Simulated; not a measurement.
Theory: DFT PBE, scalar-relativistic, plane waves, PAW. Settings: cutoff 420 eV, Γ-centred meshes spaced at most about 0.3 Å⁻¹, and about 0.25 Å⁻¹ or finer for metals (2π included), Gaussian smearing. No spin polarisation.

Temperature and zero-point effects are left out.

Compare these two cells of MgZn2TeSe2, each relaxed at this level.

A.

```cif
data_structure
_symmetry_space_group_name_H-M 'P4/mmm'
_symmetry_Int_Tables_number 123
_cell_length_a 5.2147
_cell_length_b 5.2147
_cell_length_c 5.7485
_cell_angle_alpha 90.000
_cell_angle_beta 90.000
_cell_angle_gamma 90.000
_cell_volume 156.32
loop_
_atom_site_label
_atom_site_type_symbol
_atom_site_symmetry_multiplicity
_atom_site_Wyckoff_symbol
_atom_site_fract_x
_atom_site_fract_y
_atom_site_fract_z
_atom_site_occupancy
Mg1 Mg 1 b 0.00000 0.00000 0.50000 1
Zn1 Zn 2 f 0.00000 0.50000 0.00000 1
Te1 Te 1 a 0.00000 0.00000 0.00000 1
Se1 Se 2 h 0.50000 0.50000 0.25231 1
```

B.

```cif
data_structure
_symmetry_space_group_name_H-M 'P4/mmm'
_symmetry_Int_Tables_number 123
_cell_length_a 5.5926
_cell_length_b 5.5926
_cell_length_c 5.3602
_cell_angle_alpha 90.000
_cell_angle_beta 90.000
_cell_angle_gamma 90.000
_cell_volume 167.65
loop_
_atom_site_label
_atom_site_type_symbol
_atom_site_symmetry_multiplicity
_atom_site_Wyckoff_symbol
_atom_site_fract_x
_atom_site_fract_y
_atom_site_fract_z
_atom_site_occupancy
Mg1 Mg 1 b 0.00000 0.00000 0.50000 1
Zn1 Zn 2 h 0.50000 0.50000 0.25930 1
Te1 Te 1 a 0.00000 0.00000 0.00000 1
Se1 Se 2 f 0.00000 0.50000 0.00000 1
```

Problem. Which placement of the atoms is lower in energy, and by how much?

Solution. A is lower, by 128 meV/atom. The two share one framework of sites and differ in which element sits where. A has space group P4/mmm (No. 123), 26.1 Å³/atom and no gap on its mesh; B has space group P4/mmm (No. 123), 27.9 Å³/atom and no gap. Counting Se or Te atoms around Mg and Zn (for each partner element, those within 1.25 times its shortest distance or 1.15 times the sum of covalent radii, where it is the nearest in units of that sum or under 1.3; a plus sign parts groups by distance over the sum of covalent radii; the shortest distance is added where it exceeds 1.18 times the sum of covalent radii), A has Mg 2, Zn 2+4 and B has Mg 2, Zn 4 from 3.1 Å. The denser one is the lower, and pressure would at first widen the difference. Both come from invented guesses. The lowest form computed isn't among them: it has space group P-3m1 (No. 164), 21.5 Å³/atom and lies 0.57 eV/atom below the best shown.

These runs have no spin–orbit coupling, which can matter for Te.
